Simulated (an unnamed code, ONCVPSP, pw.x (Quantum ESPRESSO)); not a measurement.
# From atom to crystal: ONCV potential for tungsten (W)

* Element: W
* Generator: ONCVPSP 4.0.1.1 (patched build)
* Type: optimised norm-conserving Vanderbilt (ONCV)
* Functional: PBE
* Relativity: scalar-relativistic
* Frozen core: [Xe] 4f14
* Valence charge: 6
* Reference configuration: 5d4 6s2
* Partial waves: 6s: rc 2.85 bohr, ncon 4, nbas 7, qcut 1.9 1/bohr, 3 projectors, debl 3.2 Ha; p scattering state at 0.09 Ha: rc 2.55 bohr, ncon 3, nbas 7, qcut 2.8 1/bohr, 2 projectors, debl 2.6 Ha; 5d: rc 1.65 bohr, ncon 3, nbas 7, qcut 5.9 1/bohr, 2 projectors, debl 2.8 Ha
* Local potential: polynomial inside 1.45 bohr (lpopt 5, dvloc0 0 Ha)
* Core correction: Teter function, fcfact 5.75, rcfact 1.2

In the p channel the program set the typed energies aside and used 0.050, 2.650 Ha.

Crystal test: fcc W in pw.x 7.5, no spin, 14³ k-points, Fermi–Dirac smearing 0.01 Ry, cutoffs 50/200 Ry. The reference is all-electron LAPW (unnamed code) with the same functional, mesh and smearing; V0 and B0 come from Birch–Murnaghan fits to the pressures at five volumes. Errors are pseudo minus all-electron; Δ is the rms difference of the E(V) curves that follow from these fits, minima aligned, over ±6 % about the mean V0. Mesh and smearing are coarse, so the numbers serve the comparison and aren't converged zero-temperature values; the lattice is a test structure that the element need not adopt.

```csv
V (Å³/atom),P all-electron (GPa),P pseudo (GPa)
15.654,15.90,5.35
16.066,7.42,-2.18
16.478,-0.06,-8.81
16.890,-6.66,-14.62
17.302,-12.47,-19.77
```

All-electron: a0 = 4.039 Å (V0 = 16.47 Å³/atom), B0 = 280.9 GPa.

Pseudopotential: mean pressure error (GPa): -8.84; a0 (Å): 3.995; a0 error (%): -1.09; B0 error (%): +1.0; Δ (meV/atom): 33.1. The largest radius (2.85 bohr) exceeds half the bond length (2.70 bohr), so the spheres overlap, which is one possible source of error among others. This is a poor potential for the solid. The generator flags a localised state at positive energy (p at 19 eV, s at 39 eV). Atomic configuration tests: 1 of 4 tests not solved or not reliable.

Task: At the middle volume, how do free energy and pressure move when the wave cutoff is lowered (ecutrho kept at four times it)?

Result:

```tsv
cutoff (Ry)	shift of F (meV/atom)	shift of P (GPa)
22	+743.8	-28.70
30	+55.5	-3.50
40	+1.7	+0.04
```

The run at the middle volume (104 k-points, 7 iterations) took about 7.5 s on one core of a shared host (Neoverse-V2, 192 threads, 742 GiB, load 29).
